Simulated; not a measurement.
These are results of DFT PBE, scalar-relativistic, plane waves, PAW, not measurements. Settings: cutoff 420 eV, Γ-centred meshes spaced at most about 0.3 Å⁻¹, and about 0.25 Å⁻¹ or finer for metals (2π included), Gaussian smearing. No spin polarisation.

These are static total energies at zero pressure.

Compare these two cells of Be2Re2Ge3P2, each relaxed at this level.

A.

Space group P-3m1 (No. 164). a = 3.018 Å, b = 3.018 Å, c = 16.011 Å, α = 90.00°, β = 90.00°, γ = 120.00°
```
atom  site  symmetry       x       y       z
  Be    2c       3m.  0.0000  0.0000  0.1389
  Re    2d       3m.  0.3333  0.6667  0.6241
  Ge    2d       3m.  0.3333  0.6667  0.2542
  Ge    1b      -3m.  0.0000  0.0000  0.5000
   P    2d       3m.  0.3333  0.6667  0.9511
```

B.

Space group P-3m1 (No. 164). a = 3.309 Å, b = 3.309 Å, c = 13.506 Å, α = 90.00°, β = 90.00°, γ = 120.00°
| atom | site | symmetry | x | y | z |
| --- | --- | --- | --- | --- | --- |
| Be | 2d | 3m. | 0.3333 | 0.6667 | 0.9992 |
| Re | 2c | 3m. | 0.0000 | 0.0000 | 0.1111 |
| Ge | 2d | 3m. | 0.3333 | 0.6667 | 0.2451 |
| Ge | 1b | -3m. | 0.0000 | 0.0000 | 0.5000 |
| P | 2d | 3m. | 0.3333 | 0.6667 | 0.6192 |

Question: Which would you expect to be lower, and how large is the difference?

Answer: B is lower, by 148 meV/atom. A has space group P-3m1 (No. 164), 14.0 Å³/atom and no gap on its mesh; B has space group P-3m1 (No. 164), 14.2 Å³/atom and no gap. Counting Be, Ge or Re atoms around P (for each partner element, those within 1.25 times its shortest distance or 1.15 times the sum of covalent radii, where it is the nearest in units of that sum or under 1.3), A has P 3 and B has P 6. A holds P–P nets (shortest 2.34 Å); in B the shortest P–P distance is 3.31 Å. Even the lower one lies +0.21 eV/atom against the reference forms of the elements (uncorrected), so neither is stable at this level. Both come from invented guesses.

Spin–orbit coupling, which can matter for Re, is left out. Cells relaxed within their symmetry can be saddle points.
